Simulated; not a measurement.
In LaS (rock salt type) the La atom of the primitive cell, with all its periodic images, is moved by 0.06 Å along [111].

```yaml
crystal:
  lattice:
    - [0.00000, 2.94000, 2.94000]
    - [2.94000, 0.00000, 2.94000]
    - [2.94000, 2.94000, 0.00000]
  atoms:
    - { symbol: La, position: [0.00589, 0.00589, 0.00589] }
    - { symbol: S, position: [0.50000, 0.50000, 0.50000] }
```
Lattice in Å, positions in fractions of it.

Level of theory: HSE06, plane waves, all-electron PAW datasets generated for the crystal, point nucleus.

Cutoff 290 eV; exchange singularity: Wigner-Seitz; k-mesh 4×4×4 Γ-centred; Fermi–Dirac smearing of 0.1 eV; no spin polarisation; no spin–orbit coupling.

(1) What force results?

## Answers

(1) The force on it along the displacement is -0.3817 eV/Å, a force constant of 6.36 eV/Å².

```
atom  Fx (eV/Å)  Fy (eV/Å)  Fz (eV/Å)
 La1    -0.2204    -0.2204    -0.2204
  S2     0.2204     0.2204     0.2204
```

The k-mesh is coarse, so these values belong to this mesh and can lie far from the converged ones.
